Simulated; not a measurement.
# Formation energy and levels of the self-interstitial Sr_i (8-fold void) in SrCl2 (Fm-3m)

Aim: at which Fermi levels does Sr_i (8-fold void) in SrCl2 (Fm-3m) change its charge? The model is a cell of 54 host atoms with 1 Sr put in.

Method: place-levels on PBEsol runs: charge-transition levels and formation energies with image-charge correction and potential alignment at the atomic sites.

### Step 1. Starting point

The cell holds 55 atoms: 19 Sr and 36 Cl. Cell: a = 9.769 Å, b = 14.653 Å, c = 14.653 Å, α = 60.0°, β = 60.0°, γ = 60.0°. It derives from SrCl2 (space group Fm-3m). Nearest the centre at fractional (0.250, 0.833, 0.167): Sr55 at 0.00 Å, Cl11 at 2.99 Å, Cl24 at 2.99 Å, Cl20 at 2.99 Å, Cl48 at 2.99 Å, Cl21 at 2.99 Å, Cl47 at 2.99 Å, Cl3 at 2.99 Å.

The host's dielectric constants go in as inputs: 3.02 for the electrons alone, 7.80 with the ions, from a response run on this crystal (DFPT, PBEsol) at that run's own cell.

The cell's shortest repeat is 9.8 Å.

### Step 2. What was run first

A transition level is the Fermi level at which two charge states cost the same, so each charge needs its own total energy, at its own relaxed structure.

Random displacements of about 0.05 Å break the site symmetry at the start, so that the relaxation can reach a distorted minimum if there is one. Forces are taken at one point at (¼, ¼, ¼). The cell holds 1 electron more than the neutral one, with a uniform background that keeps it neutral on the whole. The electron count is odd, so at least one spin is unpaired; this run locks the moment at 1 μB.

The sampling was tested on the host first: at the k-points planned (1x1x1 shifted 0.25 0.25 0.25) its energy lies 0.000 eV an atom from the dense-mesh value, under the bound of 0.02 eV set for this test; that bounds the host's error, not the defect's.

One state's input; the others differ in charge, spin, start and seed, and in occupations where the table says so.

Contents of qm1_M1.relax/input.yaml:

```yaml
crystal:
  lattice:
    - [0.0, 6.90765922, 6.90765922]
    - [10.36148883, 0.0, 10.36148883]
    - [10.36148883, 10.36148883, 0.0]
  atoms:
    - { symbol: Sr, position: [0.0, 0.0, 0.0] }
    - { symbol: Cl, position: [0.375, 0.25, 0.25] }
    - { symbol: Cl, position: [0.125, 0.08333333, 0.08333333] }
    - { symbol: Sr, position: [0.0, 0.0, 0.33333333] }
[... 6 atom lines left out ...]
    - { symbol: Cl, position: [0.375, 0.58333333, 0.25] }
[... 2 atom lines left out ...]
    - { symbol: Cl, position: [0.375, 0.58333333, 0.58333333] }
    - { symbol: Cl, position: [0.125, 0.41666667, 0.41666667] }
[... 4 atom lines left out ...]
    - { symbol: Cl, position: [0.375, 0.91666667, 0.25] }
    - { symbol: Cl, position: [0.125, 0.75, 0.08333333] }
    - { symbol: Sr, position: [0.0, 0.66666667, 0.33333333] }
[... 1 atom line left out ...]
    - { symbol: Cl, position: [0.125, 0.75, 0.41666667] }
[... 1 atom line left out ...]
    - { symbol: Cl, position: [0.375, 0.91666667, 0.91666667] }
[... 1 atom line left out ...]
    - { symbol: Sr, position: [0.5, 0.0, 0.0] }
[... 10 atom lines left out ...]
    - { symbol: Cl, position: [0.625, 0.41666667, 0.08333333] }
[... 1 atom line left out ...]
    - { symbol: Cl, position: [0.875, 0.58333333, 0.58333333] }
    - { symbol: Cl, position: [0.625, 0.41666667, 0.41666667] }
[... 3 atom lines left out ...]
    - { symbol: Sr, position: [0.5, 0.66666667, 0.0] }
    - { symbol: Cl, position: [0.875, 0.91666667, 0.25] }
    - { symbol: Cl, position: [0.625, 0.75, 0.08333333] }
    - { symbol: Sr, position: [0.5, 0.66666667, 0.33333333] }
[... 5 atom lines left out ...]
    - { symbol: Sr, position: [0.25, 0.833333, 0.166667] }
  host:
    repeats: [2, 3, 3]
    atoms:
      - { symbol: Sr, position: [0.0, 0.0, 0.0] }
      - { symbol: Cl, position: [0.75, 0.75, 0.75] }
      - { symbol: Cl, position: [0.25, 0.25, 0.25] }
total_charge: -1
basis:
  ecutwfc: 420
  xc_grid: 2
hamiltonian:
  xc: pbesol
kpoints:
  mp_grid: { grid: [1, 1, 1], shift: [0.25, 0.25, 0.25] }
magnetization:
  spin_polarized: true
  initial_magnetization: 1
  spin_locking: { lock_magnetization: hard }
scf:
  occupations: { method: fixed }
  max_iter: 60
output:
  forces: true
  charged_corrections:
    epsilon: 3.02
    static_epsilon: 7.8
    defect_position: [0.25, 0.833333, 0.166667]
relax:
  f_tol: 0.02
  max_steps: 80
  random_displacement: { amplitude: 0.05, seed: 1976 }
checkpoint:
  write: "../qm1_M1.relax.run"
  compress: false
  write_wavefunctions: true
  write_every: 100000
```

Launch:

```console
$ dft run input.yaml --threads 4 --pin off --max-ram 14131MiB --backend cpu --events-out ev --progress --plain --runs-dir out
```

The relaxed structure is kept and the sampling changed to a 2×2×2 shifted mesh.

The run of this state that the levels use, under PBEsol:

Contents of qm1_M1.point/input.yaml:

```yaml
crystal:
  checkpoint: "../qm1_M1.relax.run"
  host: checkpoint
total_charge: -1
basis:
  ecutwfc: 420
  xc_grid: 2
hamiltonian:
  xc: pbesol
kpoints:
  mp_grid: { grid: [2, 2, 2], shift: [0.5, 0.5, 0.5] }
magnetization:
  spin_polarized: true
  initial_magnetization: 1
  spin_locking: { lock_magnetization: hard }
scf:
  occupations: { method: fermi_dirac, width: 0.01 }
  max_iter: 60
output:
  forces: true
  eigenvalues: true
  charged_corrections:
    epsilon: 3.02
    static_epsilon: 7.8
    defect_position: [0.25, 0.833333, 0.166667]
  eigenstates: { localisation: true }
  populations: true
  efg: {}
checkpoint:
  read: "../qm1_M1.relax.run"
  write: "../qm1_M1.point.run"
  compress: false
  write_wavefunctions: false
  write_every: 100000
```

Relaxations under PBEsol at one point at (¼, ¼, ¼); times on 4 threads of Arm Neoverse V2, shared host:

```tsv
charge	moment (μB)	occupations	outcome	steps	largest displacement against the far atoms (Å)	time
−1	1	fixed	converged	5	0.15	3.9 min
0	0	fixed	converged	5	0.17	1.9 min
+1	1	fixed	converged	6	0.24	3.2 min
+2	0	fixed	converged	4	0.26	57 s
0	2	fixed	converged	4	0.16	2.2 min
```

Single points under PBEsol at a 2×2×2 shifted mesh; times on 4 threads of Arm Neoverse V2, shared host:

```tsv
charge	moment (μB)	occupations	outcome	time
−1	1	fermi-dirac	converged	5.5 min
0	0	fermi-dirac	converged	3.4 min
+1	1	fermi-dirac	converged	3.8 min
+2	0	fermi-dirac	converged	1.9 min
0	2	fermi-dirac	converged	4.1 min
```

Distances (Å) from Sr55 to the nearest atoms after relaxation with PBEsol:

```tsv
charge	moment (μB)	1.	2.	3.	4.	5.	6.
−1	1	Cl 2.93	Cl 2.93	Cl 2.93	Cl 2.93	Cl 2.94	Cl 2.94
0	0	Cl 2.93	Cl 2.93	Cl 2.93	Cl 2.93	Cl 2.93	Cl 2.93
0	2	Cl 2.94	Cl 2.94	Cl 2.94	Cl 2.94	Cl 2.94	Cl 2.94
+1	1	Cl 2.93	Cl 2.93	Cl 2.93	Cl 2.93	Cl 2.93	Cl 2.93
+2	0	Cl 2.90	Cl 2.90	Cl 2.90	Cl 2.90	Cl 2.90	Cl 2.90
```

### Step 3. Levels against the band edges, PBEsol

A charged cell interacts with its images and the background, and its potential has another zero than the host's. place-levels removes the first by a point-charge model, screened by the static dielectric constant since the ions have relaxed around the charge, and the second by comparing potentials at atoms far from the defect.

The host is a run of the defect-free crystal in the same cutoffs, grids and k-points, so that basis and sampling errors cancel in part in the differences. Its band edges come from a run of the primitive cell that searches the zone for them. The host is run in a cell of 27 atoms on a matching mesh. Chemical potentials are energies per atom of Sr (fcc), run with the same functional and cutoff.

Contents of levels.point.yaml:

```yaml
host:
  run: host.point.run
  levels_from: { run: edges.point.run }
states: [qm1_M1.point.run, q0.point.run, qp1_M1.point.run, qp2.point.run, q0_M2.point.run]
geometry_from:
  qm1_M1.point.run: qm1_M1.relax.run
  q0.point.run: q0.relax.run
  qp1_M1.point.run: qp1_M1.relax.run
  qp2.point.run: qp2.relax.run
  q0_M2.point.run: q0_M2.relax.run
  host.point.run: host.relax.run
chemical_potentials:
  Sr:
    energy: -3492.215259
    dataset: "<sha256 of the dataset>"
epsilon: 3.02
static_epsilon: 7.8
vertical:
  - { from: qm1_M1.point.run, to: qm1_M1.point_neutral.run }
  - { from: qp1_M1.point.run, to: qp1_M1.point_neutral.run }
  - { from: qp2.point.run, to: qp2.point_neutral.run }
```

Launch:

```console
$ dft place-levels levels.point.yaml -- --threads 4 --pin off --max-ram 14131MiB
```

Numbers of over 12 decimals in the logs are rounded to 6 here.

Log:

```text
[... repeated set-up lines and file paths are left out, and long positions are rounded to six places ...]
(+2/+1) 4.108 eV above the valence edge, 1.146 eV under the conduction edge
(+1/0) 4.633 eV above the valence edge, 0.620 eV under the conduction edge
(0/-1) 5.333 eV above the valence edge (+5.400 eV without the band-filling correction), in the conduction band
formation energy of charge +2: -6.615 eV with the Fermi level at the valence edge
formation energy of charge +1: -2.508 eV with the Fermi level at the valence edge
formation energy of charge 0: +2.125 eV with the Fermi level at the valence edge
formation energy of charge -1: +7.458 eV with the Fermi level at the valence edge
vertical -1 to 0: no energy, since no alignment is typed
  the change from vertical[0].from (qm1_M1.point.run) to vertical[0].to (qm1_M1.point_neutral.run): by its potential at epsilon 3.02 it stands at 0.250 0.833 0.167, with an rms radius of about 4.5 Å (2.5 2.6 2.7 Å across the planes of the cell's vectors); [...]
vertical +1 to 0: no energy, since no alignment is typed
  the change from vertical[1].from (qp1_M1.point.run) to vertical[1].to (qp1_M1.point_neutral.run): by its spins about the atoms it stands at 0.249 0.833 0.167, with an rms radius of about 3.3 Å (1.9 1.9 1.9 Å across the planes of the cell's vectors); [...]
vertical +2 to 0: no energy, since no alignment is typed
  the change from vertical[2].from (qp2.point.run) to vertical[2].to (qp2.point_neutral.run): by its potential at epsilon 3.02 it stands at 0.250 0.834 0.166, with an rms radius of about 4.2 Å (2.3 2.5 2.5 Å across the planes of the cell's vectors); [...]
  edges by pbesol of host.levels_from (edges.point.run), its mesh sampled to repeats of 34.19 Å (the valence edge +0.041 eV and the conduction edge -0.222 eV from those of the host's own run), gap 5.253 eV; the host is sampled to repeats of 25.85 Å
  the defect's cells are sampled to repeats of 25.85 Å, like sampling
  charge +2: -104690.0739 eV with its correction of +1.274 eV, at epsilon 7.8, aligned at sites: +0.1829 eV, mean over 40 atomic sites at or beyond 4.88 Å from the defect at [0.2500, 0.8333, 0.1667], with +0.000000 for the charge's moments and without [...]
  charge +1: -104682.6527 eV with its correction of +0.434 eV, at epsilon 7.8, aligned at sites: +0.2069 eV, mean over 40 atomic sites at or beyond 4.88 Å from the defect at [0.2500, 0.8333, 0.1667], with +0.000000 for the charge's moments and without [...]
  charge 0: +0.000 eV for its dipole among its images, +0.000 omitted
  charge -1: -104665.9923 eV with its correction of -0.070 eV, at epsilon 7.8, aligned at sites: +0.2970 eV, mean over 40 atomic sites at or beyond 4.88 Å from the defect at [0.2500, 0.8333, 0.1667], with +0.016118 for the charge's moments and without [...]
  states[0] (qm1_M1.point.run): levels filled in part (TS 0.001 eV): its energy is of no whole electron's
  charge 0: states[1] (q0.point.run) stands 0.213 eV higher, with a moment of 0.00 μB against 2.00
  states[1] (q0.point.run): levels filled in part (TS 0.016 eV): its energy is of no whole electron's
  of states[3] (qp2.point.run): it parts from the run at its places by a charge that spreads by about 2.3 Å along one vector (1.4 Å or more is wide), by its potential at epsilon 3.02, taken for that of held ions (one typed too small widens it), where the cell [...]
  of states[2] (qp1_M1.point.run): it parts from the run at its places by a charge that spreads by about 1.9 Å along one vector (1.4 Å or more is wide), by the spins about the atoms, where the cell does not tell a trapped carrier from a band state. [...]
  of states[4] (q0_M2.point.run): its alignment with the host at atomic sites is doubtful: the mean over the far sites moves by -0.0807 eV from their farther parts to their nearer, more than 0.05 eV. [...]
  of states[0] (qm1_M1.point.run): it parts from the run at its places by a charge that spreads by about 2.5 Å along one vector (1.4 Å or more is wide), by its potential at epsilon 3.02, taken for that of held ions (one typed too small widens it), where the [...]
  of states[1] (q0.point.run): its alignment with the host at atomic sites is doubtful: the mean over the far sites moves by -0.0940 eV from their farther parts to their nearer, more than 0.05 eV. [...]
  vertical[0].from (qm1_M1.point.run): levels filled in part (TS 0.001 eV): its energy is of no whole electron's
  of vertical[0].from (qm1_M1.point.run): it parts from the run at its places by a charge that spreads by about 2.5 Å along one vector (1.4 Å or more is wide), by its potential at epsilon 3.02, taken for that of held ions (one typed too small widens it), [...]
  vertical[0].to (qm1_M1.point_neutral.run): levels filled in part (TS 0.017 eV): its energy is of no whole electron's
  of vertical[1].from (qp1_M1.point.run): its displacements don't fall off away from the defect: farther atoms stand 0.022 Å off the host's places. [...]
  vertical[1].to (qp1_M1.point_neutral.run): levels filled in part (TS 0.014 eV): its energy is of no whole electron's
  of vertical[1].to (qp1_M1.point_neutral.run): its displacements don't fall off away from the defect: farther atoms stand 0.022 Å off the host's places. [...]
  of vertical[2].from (qp2.point.run): it parts from the run at its places by a charge that spreads by about 2.3 Å along one vector (1.4 Å or more is wide), by its potential at epsilon 3.02, taken for that of held ions (one typed too small widens it), where [...]
  vertical[2].to (qp2.point_neutral.run): levels filled in part (TS 0.013 eV): its energy is of no whole electron's
```

The job ended after 0.48 s (4 threads of Arm Neoverse V2, shared host).

Under PBEsol the gap is 5.25 eV, (+2/+1) 4.11, (+1/0) 4.63, (0/−1) 5.33 (outside the gap) (with band filling) eV.

Levels between the charges placed, in eV above the valence top:

```tsv
	gap (eV)	(+2/+1)	(+1/0)	(0/−1)
PBEsol	5.25	4.11	4.63	5.33
```

Corrections by state:

```tsv
charge	moment (μB)	image terms and alignment (eV)	band filling (eV)	ε used	over the lowest of its charge, as the program ranks them, band filling apart (eV)
+2	0.0	1.274	-	7.80	0.000
+1	1.0	0.434	-	7.80	0.000
0	2.0	0.000	-	-	0.000
−1	1.0	-0.070	-0.067	7.80	0.000
0	0.0	0.000	-	-	0.213
```

The charged structures listed were also run neutral, and place-levels reads from each pair, by the potential or the spins, how wide the charge is by which they differ; that can be the carrier of either run.

```tsv
charge	rms radius (Å)	spread where it is widest against the cell (Å)	wide from (Å)	reading
+2	4.2	2.26	1.38	wide
+1	3.3	1.88	1.38	wide
−1	4.5	2.51	1.38	wide
```

The neutral runs of these pairs need not share the spin of the lowest neutral state, and very wide values only mean spread over the cell.

From the program's caveats on the states, each cut to its opening words:

- charge +2: it parts from the run at its places by a charge that spreads by about 2.3 Å along one vector (1.4 Å or more is wide), by its potential at epsilon 3.02, taken [...]
- charge +2: its alignment with the host at atomic sites is doubtful: the mean over the far sites moves by -0.1147 eV from their farther parts to their nearer, more than [...]
- charge +1 (1 μB): it parts from the run at its places by a charge that spreads by about 1.9 Å along one vector (1.4 Å or more is wide), by the spins about the atoms, where the [...]
- charge +1 (1 μB): its alignment with the host at atomic sites is doubtful: the mean over the far sites moves by -0.0925 eV from their farther parts to their nearer, more than [...]
- charge +1 (1 μB): its displacements don't fall off away from the defect: farther atoms stand 0.022 Å off the host's places
- charge 0 (2 μB): its alignment with the host at atomic sites is doubtful: the mean over the far sites moves by -0.0807 eV from their farther parts to their nearer, more than [...]
- charge −1 (1 μB): it parts from the run at its places by a charge that spreads by about 2.5 Å along one vector (1.4 Å or more is wide), by its potential at epsilon 3.02, taken [...]
- charge −1 (1 μB): a band-filling correction moves a carrier to the host's band edge, which changes its energy by -0.067 eV
- charge −1 (1 μB): its alignment with the host at atomic sites is doubtful: the mean over the far sites moves by -0.0973 eV from their farther parts to their nearer, more than [...]
- charge 0: its alignment with the host at atomic sites is doubtful: the mean over the far sites moves by -0.0940 eV from their farther parts to their nearer, more than [...]

(Continued in part 2 of 2.)

[Logs are printed without paths, hosts, clocks, repeated set-up lines and the standing remarks that a program may print on its own settings, such as how far it seeks lower states.]

[Hosts, paths, dates, database ids (printed as entryN), source tags and the programs' standing remarks are cut or masked in the printed files.]

[Where a table of states has a column of steps, it counts the stored structures, which are thinned; the runs took as many ionic steps or more.]

[A defect's name tells the site on which it was built; relaxed atoms can leave that site.]

[For some hosts the program warned that the k-mesh of the response run may be too coarse for force constants and the static dielectric constant; such warnings are not shown here.]
